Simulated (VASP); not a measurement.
# In2Se (Fm-3m) in VASP: notebook

Runs on In2Se. Level: PBE. Tasks: single point, relaxation of cell and atoms.

All numbers are computed with VASP 6.6.1; they aren't measurements. Logs are shortened: lines on timing, memory, paths and dates and some standing lists are left out, and cuts for length are marked.

### 1 Starting point

Symmetry: Fm-3m, No. 225, cubic system. Conventional cell: a = 7.359 Å, b = 7.359 Å, c = 7.359 Å, α = 90.00°, β = 90.00°, γ = 90.00°. Se (site symmetry m-3m) is surrounded by 8 In at 3.19 Å. Around In (site symmetry -43m) lie 4 Se at 3.19 Å.

The cell was built by a generator and needn't be a form met in nature.

### 2 Single point, PBE

Input file INCAR:

```
SYSTEM = In2Se
  PREC = Accurate
  ENCUT = 520
  EDIFF = 1E-7
  ISMEAR = 0
  SIGMA = 0.0242
  LREAL = .False.
  LASPH = .True.
  NELM = 100
  ALGO = Normal
  ISIF = 2
  LWAVE = .False.
  LCHARG = .False.
  GGA = PE
  NBANDS = 23
```

Input file KPOINTS:

```
regular mesh
0
Gamma
  5 5 5
  0 0 0
```

Input file POSCAR:

```
In2Se
1.0
    0.0000000000      3.6796865187      3.6796865187
    3.6796865187      0.0000000000      3.6796865187
    3.6796865187      3.6796865187      0.0000000000
Se In
1 2
Direct
    0.0000000000      0.0000000000      0.0000000000
    0.2500000000      0.2500000000      0.2500000000
    0.7500000000      0.7500000000      0.7500000000
```

Potentials or basis: VASP PAW PBE potentials, release 64 (Se, In_d).

Command:

```console
> cat potpaw_PBE.64/Se/POTCAR potpaw_PBE.64/In_d/POTCAR > POTCAR
> mpirun -np 1 vasp_std > vasp.out
```

OUTCAR:

```text
SYSTEM = In2Se
   PREC = Accurate
   ENCUT = 520
   EDIFF = 1E-7
   ISMEAR = 0
   LREAL = .False.
   LASPH = .True.
   NELM = 100
   ISIF = 2
   GGA = PE

 ion  position               nearest neighbor table
   1  0.000  0.000  0.000-   3 3.19   3 3.19   3 3.19   2 3.19   3 3.19   2 3.19   2 3.19   2 3.19

   2  0.250  0.250  0.250-   1 3.19   1 3.19   1 3.19   1 3.19   3 3.68   3 3.68   3 3.68   3 3.68
                             3 3.68   3 3.68
   3  0.750  0.750  0.750-   1 3.19   1 3.19   1 3.19   1 3.19   2 3.68   2 3.68   2 3.68   2 3.68
                             2 3.68   2 3.68

  LATTYP: Found a face centered cubic cell.
 ALAT       =     7.3593730374

  Lattice vectors:

 A1 = (   0.0000000000,   3.6796865187,   3.6796865187)
 A2 = (   3.6796865187,   0.0000000000,   3.6796865187)
 A3 = (   3.6796865187,   3.6796865187,   0.0000000000)

Analysis of symmetry for initial positions (statically):
=====================================================================
 Subroutine PRICEL returns:
 Original cell was already a primitive cell.

 Routine SETGRP: Setting up the symmetry group for a
 face centered cubic supercell.

 Subroutine GETGRP returns: Found 48 space group operations
 (whereof 48 operations were pure point group operations)
 out of a pool of 48 trial point group operations.

The static configuration has the point symmetry O_h .

Analysis of symmetry for dynamics (positions and initial velocities):
=====================================================================
 Subroutine PRICEL returns:
 Original cell was already a primitive cell.

 Routine SETGRP: Setting up the symmetry group for a
 face centered cubic supercell.

 Subroutine GETGRP returns: Found 48 space group operations
 (whereof 48 operations were pure point group operations)
 out of a pool of 48 trial point group operations.

The dynamic configuration has the point symmetry O_h .

 Subroutine INISYM returns: Found 48 space group operations
 (whereof 48 operations are pure point group operations),
 and found     1 'primitive' translations

----------------------------------------------------------------------------------------

                                     Primitive cell

  volume of cell :      99.6466

  direct lattice vectors                    reciprocal lattice vectors
     0.000000000  3.679686519  3.679686519    -0.135881140  0.135881140  0.135881140
     3.679686519  0.000000000  3.679686519     0.135881140 -0.135881140  0.135881140
     3.679686519  3.679686519  0.000000000     0.135881140  0.135881140 -0.135881140

  length of vectors
     5.203862580  5.203862580  5.203862580     0.235353039  0.235353039  0.235353039

  position of ions in fractional coordinates (direct lattice)
     0.000000000  0.000000000  0.000000000
     0.250000000  0.250000000  0.250000000
     0.750000000  0.750000000  0.750000000

  ion indices of the primitive-cell ions
   primitive index   ion index
                 1           1
                 2           2
                 3           3

----------------------------------------------------------------------------------------

 KPOINTS: regular mesh

Automatic generation of k-mesh.
 Grid dimensions read from file:
 generate k-points for:    5    5    5

 Generating k-lattice:

  Cartesian coordinates                     Fractional coordinates (reciprocal lattice)
    -0.027176228  0.027176228  0.027176228     0.200000000  0.000000000  0.000000000
     0.027176228 -0.027176228  0.027176228     0.000000000  0.200000000  0.000000000
     0.027176228  0.027176228 -0.027176228     0.000000000  0.000000000  0.200000000

  Length of vectors
     0.047070608  0.047070608  0.047070608

  Shift w.r.t. Gamma in fractional coordinates (k-lattice)
     0.000000000  0.000000000  0.000000000

 Subroutine IBZKPT returns following result:
 ===========================================

 Found     10 irreducible k-points:

 Following reciprocal coordinates:
            Coordinates               Weight
  0.000000  0.000000  0.000000      1.000000
  0.200000  0.000000  0.000000      8.000000
  0.400000  0.000000  0.000000      8.000000
  0.200000  0.200000  0.000000      6.000000
  0.400000  0.200000  0.000000     24.000000
 -0.400000  0.200000  0.000000     24.000000
 -0.200000  0.200000  0.000000     12.000000
  0.400000  0.400000  0.000000      6.000000
 -0.400000  0.400000  0.000000     12.000000
 -0.400000  0.400000  0.200000     24.000000
   k-points           NKPTS =     10   k-points in BZ     NKDIM =     10   number of bands    NBANDS=     23
   number of dos      NEDOS =    301   number of ions     NIONS =      3
   total plane-waves  NPLWV =  64000
   dimension x,y,z NGX =    40 NGY =   40 NGZ =   40
   dimension x,y,z NGXF=    80 NGYF=   80 NGZF=   80
   ions per type =               1   2
   NGX,Y,Z   is equivalent  to a cutoff of  12.78, 12.78, 12.78 a.u.
   NGXF,Y,Z  is equivalent  to a cutoff of  25.56, 25.56, 25.56 a.u.
 SYSTEM =  In2Se
   PREC   = accura    normal or accurate (medium, high low for compatibility)
   ISTART =      0    job   : 0-new  1-cont  2-samecut
   ICHARG =      2    charge: 1-file 2-atom 10-const
   ISPIN  =      1    spin polarized calculation?
   LNONCOLLINEAR =      F non collinear calculations
   LSORBIT =      F    spin-orbit coupling
   LASPH  =      T    aspherical Exc in radial PAW
   ENCUT  =  520.0 eV  38.22 Ry    6.18 a.u.   9.68  9.68  9.68*2*pi/ulx,y,z
   NELM   =    100;   NELMIN=  2; NELMDL= -5     # of ELM steps
   EDIFF  = 0.1E-06   stopping-criterion for ELM
   LREAL  =      F    real-space projection
   EDIFFG = 0.1E-05   stopping-criterion for IOM
   NSW    =      0    number of steps for IOM
   IBRION =     -1    ionic relax: 0-MD 1-quasi-New 2-CG
   NFREE  =      0    steps in history (QN), initial steepest desc. (CG)
   ISIF   =      2    stress and relaxation
   ISYM   =      2    0-nonsym 1-usesym 2-fastsym
   POTIM  = 0.5000    time-step for ionic-motion
   TEBEG  =    0.0;   TEEND  =   0.0 temperature during run
   PSTRESS=    0.0 pullay stress
   NELECT =      32.0000    total number of electrons
   NUPDOWN=      -1.0000    fix difference up-down
   EMIN   =  10.00;   EMAX   =-10.00  energy-range for DOS
   EFERMI =   0.00;   METHOD = LEGACY
   ISMEAR =     0;   SIGMA  =   0.02  broadening in eV -4-tet -1-fermi 0-gaus
   EFERMI_NEDOS =   21; number of points for ismear=-14 and -15
   IALGO  =     38    algorithm
   IMIX   =      4    mixing-type and parameters
     AMIX     =   0.40;   BMIX     =  1.00
     AMIX_MAG =   1.60;   BMIX_MAG =  1.00
  volume/ion in A,a.u.               =      33.22       224.15
  Fermi-wavevector in a.u.,A,eV,Ry     =   1.121082  2.118538 17.100137  1.256825
  Thomas-Fermi vector in A             =   2.257733
   LORBIT       =      0    0 simple, 1 ext, 2 COOP (PROOUT), +10 PAW based schemes
   GGA     = PE    functional components
   LHFCALC =     F    Hartree Fock is set to
   AEXX    =    0.0000 exact exchange contribution
   IVDW    =     0    specifies the selected vdW correction
   LEPSILON=     F    determine dielectric tensor
   LRPA    =     F    only Hartree local field effects (RPA)
 non-spin polarized calculation
 Gauss-broadening in eV      SIGMA  =   0.02
  energy-cutoff  :      520.00
  volume of cell :       99.65
 maximum number of plane-waves:      2733
   NGX = 19   NGY = 19   NGZ = 19

 number of electron      32.0000014 magnetization

 Free energy of the ion-electron system (eV)
  ---------------------------------------------------
  ext. energy  EPLUGINS =         0.00000000
  ---------------------------------------------------
  free energy    TOTEN  =        -9.00494798 eV

  energy without entropy =       -9.00494798  energy(sigma->0) =       -9.00494798

 E-fermi :   4.2664     XC(G=0):  -8.6443

 val. band max:        4.1591631629   @ k =   0.4000   0.0000   0.0000
 cond. band min:       4.4369997281   @ k =  -0.4000   0.4000   0.0000
 fundamental gap:      0.2778365652
 Fermi energy:         4.2663555280

 k-point     1 :       0.0000    0.0000    0.0000
  band No.  band energies     occupation
      1     -10.3857      2.00000
      2     -10.3857      2.00000
      3     -10.3365      2.00000
      4     -10.3365      2.00000
      5     -10.3365      2.00000
      6     -10.2326      2.00000
[... 15 lines left out ...]
     22       8.8447      0.00000
     23      10.2032      0.00000

 k-point     2 :       0.2000    0.0000    0.0000
  band No.  band energies     occupation
      1     -10.3665      2.00000
      2     -10.3665      2.00000
      3     -10.3519      2.00000
      4     -10.3249      2.00000
      5     -10.3249      2.00000
      6     -10.2433      2.00000
[... 15 lines left out ...]
     22       8.4042      0.00000
     23      11.8840      0.00000

 k-point     3 :       0.4000    0.0000    0.0000
  band No.  band energies     occupation
      1     -10.3661      2.00000
      2     -10.3156      2.00000
      3     -10.3156      2.00000
      4     -10.2969      2.00000
      5     -10.2969      2.00000
      6     -10.2691      2.00000
[... 15 lines left out ...]
     22       8.3016      0.00000
     23      11.8016      0.00000

 k-point     4 :       0.2000    0.2000    0.0000
  band No.  band energies     occupation
      1     -10.3828      2.00000
      2     -10.3747      2.00000
      3     -10.3423      2.00000
      4     -10.3143      2.00000
      5     -10.3143      2.00000
      6     -10.2486      2.00000
[... 15 lines left out ...]
     22       9.5567      0.00000
     23      10.5649      0.00000

 k-point     5 :       0.4000    0.2000    0.0000
  band No.  band energies     occupation
      1     -10.3941      2.00000
      2     -10.3618      2.00000
      3     -10.2973      2.00000
      4     -10.2929      2.00000
      5     -10.2904      2.00000
      6     -10.2741      2.00000
[... 15 lines left out ...]
     22       9.3708      0.00000
     23      11.0867      0.00000

 k-point     6 :      -0.4000    0.2000    0.0000
  band No.  band energies     occupation
      1     -10.3882      2.00000
      2     -10.3262      2.00000
      3     -10.3111      2.00000
      4     -10.2943      2.00000
      5     -10.2914      2.00000
      6     -10.2695      2.00000
[... 15 lines left out ...]
     22       9.8595      0.00000
     23      11.3852      0.00000

 k-point     7 :      -0.2000    0.2000    0.0000
  band No.  band energies     occupation
      1     -10.3734      2.00000
      2     -10.3603      2.00000
      3     -10.3206      2.00000
      4     -10.3134      2.00000
      5     -10.2949      2.00000
      6     -10.2699      2.00000
[... 15 lines left out ...]
     22      10.2952      0.00000
     23      10.8114      0.00000

 k-point     8 :       0.4000    0.4000    0.0000
  band No.  band energies     occupation
      1     -10.4279      2.00000
      2     -10.3780      2.00000
      3     -10.3030      2.00000
      4     -10.2793      2.00000
      5     -10.2793      2.00000
      6     -10.2730      2.00000
[... 15 lines left out ...]
     22      10.2431      0.00000
     23      10.2561      0.00000

 k-point     9 :      -0.4000    0.4000    0.0000
  band No.  band energies     occupation
      1     -10.4220      2.00000
      2     -10.3589      2.00000
      3     -10.3226      2.00000
      4     -10.2888      2.00000
      5     -10.2852      2.00000
      6     -10.2682      2.00000
[... 15 lines left out ...]
     22      10.7599      0.00000
     23      10.8086      0.00000

 k-point    10 :      -0.4000    0.4000    0.2000
  band No.  band energies     occupation
      1     -10.4081      2.00000
      2     -10.3496      2.00000
      3     -10.3173      2.00000
      4     -10.3010      2.00000
      5     -10.2801      2.00000
      6     -10.2730      2.00000
[... 15 lines left out ...]
     22      10.0008      0.00000
     23      11.2407      0.00000

------------------------ aborting loop because EDIFF is reached ----------------------------------------

  FORCE on cell =-STRESS in cart. coord.  units (eV):
  Direction    XX          YY          ZZ          XY          YZ          ZX
  --------------------------------------------------------------------------------------
  -------------------------------------------------------------------------------------
  Total       -0.0070482     -0.0070482     -0.0070482      0.0000000     -0.0000000     -0.0000000
  in kB       -0.1133245     -0.1133245     -0.1133245      0.0000000     -0.0000000     -0.0000000
  external PRESSURE =      -0.1133245 kB  Pullay stress =       0.0000000 kB

 VOLUME and BASIS-vectors are now :
 -----------------------------------------------------------------------------
  energy-cutoff  :      520.00
  volume of cell :       99.65
      direct lattice vectors                 reciprocal lattice vectors
     0.000000000  3.679686519  3.679686519    -0.135881140  0.135881140  0.135881140
     3.679686519  0.000000000  3.679686519     0.135881140 -0.135881140  0.135881140
     3.679686519  3.679686519  0.000000000     0.135881140  0.135881140 -0.135881140

 POSITION                                       TOTAL-FORCE (eV/Angst)
 -----------------------------------------------------------------------------------
      0.00000      0.00000      0.00000        -0.000000     -0.000000      0.000000
      1.83984      1.83984      1.83984        -0.000000     -0.000000     -0.000000
      5.51953      5.51953      5.51953         0.000000      0.000000      0.000000
 -----------------------------------------------------------------------------------
    total drift:                                0.000000     -0.000000      0.000000

  FREE ENERGIE OF THE ION-ELECTRON SYSTEM (eV)
  ---------------------------------------------------
  free  energy   TOTEN  =        -9.0049479784 eV

  energy  without entropy=       -9.0049479784  energy(sigma->0) =       -9.00494798
```

Run time: 29 s. Hardware: 1 thread of Intel Xeon Platinum 8259CL at 2.50GHz (Skylake/Cascade Lake), shared host; peak memory 0.24 GiB.

What came out:

* Free energy: -9.0049 eV
* Pressure: 0.0 GPa
* Band gap on the k mesh: 0.28 eV, indirect (least direct gap 0.41 eV)

Caveat: spin-orbit coupling is left out, which moves the levels of the heavy elements; an odd mesh through Γ misses points on the zone boundary, where band edges often lie.

### 3 Relaxation of cell and atoms, PBE

This run uses another cell than the first one, of 28.46 Å³/atom, 0.857 times its volume.

Input file INCAR:

```
SYSTEM = In2Se
ALGO = Fast ; EDIFF = 1E-7
EDIFFG = -0.01 ; ENCUT = 600
GGA = PE ; IBRION = 2
ISIF = 3 ; ISMEAR = 0
LASPH = .True. ; LCHARG = .False.
LREAL = .False. ; LWAVE = .False.
NELM = 60 ; NSW = 60
PREC = Accurate ; SIGMA = 0.0242
```

Input file KPOINTS:

```
k-points
0
Gamma
  5 5 5
  0 0 0
```

Input file POSCAR:

```
In2Se
1.0
    0.0000000000      3.4948010000      3.4948010000
    3.4948010000      0.0000000000      3.4948010000
    3.4948010000      3.4948010000      0.0000000000
Se In
1 2
Direct
    0.0000000000      0.0000000000      0.0000000000
    0.2500000000      0.2500000000      0.2500000000
    0.7500000000      0.7500000000      0.7500000000
```

Potentials or basis: VASP PAW PBE potentials, release 64 (Se, In_d).

Command:

```console
> cat potpaw_PBE.64/Se/POTCAR potpaw_PBE.64/In_d/POTCAR > POTCAR
> mpirun -np 1 vasp_std > vasp.out
```

Run time: 2.2 min. Hardware: 1 thread of Intel Xeon Platinum 8259CL at 2.50GHz (Skylake/Cascade Lake), shared host; peak memory 0.25 GiB.

Results (log left out):

```yaml
Free_energy: -9.0026 eV
Relaxed_volume: 33.23 Å³/atom
Relaxed_cell: a = 5.204 Å, b = 5.204 Å, c = 5.204 Å, α = 60.00°, β = 60.00°, γ = 60.00°
Space_group_after_relaxing_to_0.05_Å: Fm-3m (No. 225)
Energy_gained_by_relaxing: 70.2 meV/atom
Ionic_steps: 4
Pressure_after_relaxing: 0.0 GPa
Band_gap_on_the_k_mesh: 0.28 eV, indirect (least direct gap 0.40 eV)
```

Step by step:
```tsv
step	energy change (eV)	largest force (eV/Å)	pressure (GPa)	volume (Å³)
1	0.0000	0.0000	5.12	85.37
2	-0.2055	0.0000	0.68	97.11
3	-0.2107	0.0000	0.06	99.38
4	-0.2107	0.0000	-0.02	99.68
```

Final structure:
```
Se In
1.0
     0.00000    3.68010    3.68010
     3.68010    0.00000    3.68010
     3.68010    3.68010    0.00000
Se In
1 2
Cartesian
  7.3602 3.6801 3.6801
  1.8400 1.8400 1.8400
  5.5201 5.5201 5.5201
```

Levels at points of the mesh, in eV from the valence-band top:
```
           k point  band 13  band 14  band 15  band 16  band 17  band 18  band 19  band 20
(0.00, 0.00, 0.00)    -2.44    -2.44    -2.44    -1.59     0.63     0.63     0.63     4.69
```

Caveat: the volume moved by over 15 % at a fixed basis, so the end points are rough; spin-orbit coupling is left out, which moves the levels of the heavy elements; an odd mesh through Γ misses points on the zone boundary, where band edges often lie.
